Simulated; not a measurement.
# NaF: a single-point run

Wanted: a converged single-point run for NaF, and a check of what comes out. The structure is shown as the input types it. The cell is built on a prototype (CsCl type) and needn't be the phase found in nature.

Computed with an electronic-structure code (density functional or hybrid calculation with the settings of its input, plane waves, unless a step's input says otherwise).

7 further runs of the same task are left out: 1 for a known fault of the program, 6 that didn't finish.

## Step 1: The system as given

Symmetry: Pm-3m, No. 221, cubic system. The conventional cell has a = 2.793 Å, b = 2.793 Å, c = 2.793 Å, α = 90.00°, β = 90.00°, γ = 90.00°. Na (site symmetry m-3m) has 8 F at 2.42 Å as nearest neighbours. Around F (site symmetry m-3m) lie 8 Na at 2.42 Å.

As a file:

```
Na F
1.0
     2.79349    0.00000    0.00000
     0.00000    2.79349    0.00000
     0.00000    0.00000    2.79349
Na F
1 1
Direct
  0.00000 0.00000 0.00000
  0.50000 0.50000 0.50000
```

## Step 2: Running it

The input, input.yaml:

```yaml
crystal:
  lattice:
    - [2.7934852186, 0.0, 0.0]
    - [0.0, 2.7934852186, 0.0]
    - [0.0, 0.0, 2.7934852186]
  atoms:
    - { symbol: Na, position: [0.0, 0.0, 0.0] }
    - { symbol: F, position: [0.5, 0.5, 0.5] }
kpoints:
  mp_grid: { grid: [6, 6, 6] }
hamiltonian:
  xc: pbe
scf:
  occupations: { method: cold, width: 4 }
  n_extra_bands: 4
output:
  forces: true
  stress: true
  eigenvalues: true
```

The run is started by

```
> dft run input.yaml --threads 4 --pin off --max-ram 3686MiB --backend cpu --events-out ev --progress --plain --runs-dir out
```

**Question.** How will this run end, and is anything wrong with its input?

This run ends as converged, with warnings (rising crossing taken). Its log warns: «the Fermi level jumped to and fro: from 10.266998 eV (stationary_minimum) to 6.020168 eV (rising_crossing) at iteration 6 ...»

Look at the input: scf.occupations.width is 4. A smearing this wide moves electrons out of filled levels into empty ones.

To check: set scf.occupations.width to 0.001.

Cost: of two timed runs behind this (inputs of 2 atoms), the shorter needed 1.9 s of wall time and the longer 3.5 s, on 4 threads (processor not recorded). The program was a development build.
